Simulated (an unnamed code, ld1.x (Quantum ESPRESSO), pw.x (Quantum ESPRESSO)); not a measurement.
## From atom to crystal: TM potential for Au (Z = 79)

gold, norm-conserving Troullier–Martins (Kleinman–Bylander form), made with ld1.x (Quantum ESPRESSO) 7.5 (PBEsol, scalar-relativistic). Core [Xe] 4f14, reference 5d9 6s0 6p0 (charge +2). Waves: 6s (bound, empty): rc 1.75 bohr; 5d (bound): rc 2.00 bohr; 6p (bound, empty): rc 2.45 bohr. Local part: the p channel. Core correction: a·sin(br)/r model core, default radius (core density twice the valence density).

Atomic tests: cutoffs needed: 45 Ry and 60 Ry (the cutoffs (Ry, on a coarse ladder) from which the occupation-weighted sum of valence levels, in a spherical-Bessel basis at the reference potential, stays within 10 and 1 mRy of its value at 400 Ry); ghost test: no extra level below or beside the all-electron valence levels (s, d, p, f tested) (spherical-Bessel basis up to 400 Ry, 20 bohr box); largest excitation error: -198 meV (all-electron minus pseudo) for 5d8 6s0 6p0, out of 7 test configurations.

Crystal test: fcc Au in pw.x 7.5, no spin, 14³ k-points, Fermi–Dirac smearing 0.01 Ry, cutoffs 75/300 Ry. The reference is all-electron LAPW (unnamed code) with the same functional, mesh and smearing; V0 and B0 come from Birch–Murnaghan fits to the pressures at five volumes. Errors are pseudo minus all-electron; Δ is the rms difference of the E(V) curves that follow from these fits, minima aligned, over ±6 % about the mean V0. Mesh and smearing are coarse, so the numbers serve the comparison and aren't converged zero-temperature values; the lattice is a test structure that the element need not adopt.

All-electron: a0 = 4.083 Å (V0 = 17.02 Å³/atom), B0 = 175.2 GPa.

Q: How far does the potential miss the all-electron equation of state?

A: mean pressure error (GPa): +11.83. The pressure does not cross zero within the volumes sampled, so no fit is given. This is a poor potential for the solid.

| V (Å³/atom) | P all-electron (GPa) | P pseudo (GPa) |
| --- | --- | --- |
| 16.240 | 9.36 | 24.46 |
| 16.668 | 3.84 | 17.09 |
| 17.095 | -0.81 | 10.81 |
| 17.522 | -4.72 | 5.48 |
| 17.950 | -8.01 | 0.97 |

Q: At the middle volume, how do free energy and pressure move when the wave cutoff is lowered (ecutrho kept at four times it)?

A:

```json
{"cutoff (Ry)": "34", "shift of F (meV/atom)": "+1240.2", "shift of P (GPa)": "-70.73"}
{"cutoff (Ry)": "45", "shift of F (meV/atom)": "+50.0", "shift of P (GPa)": "-2.81"}
{"cutoff (Ry)": "60", "shift of F (meV/atom)": "+12.6", "shift of P (GPa)": "+0.59"}
```

The run at the middle volume (104 k-points, 8 iterations) took about 15 s on one core of a shared host (Neoverse-V1, 32 threads, 247 GiB, load 14).
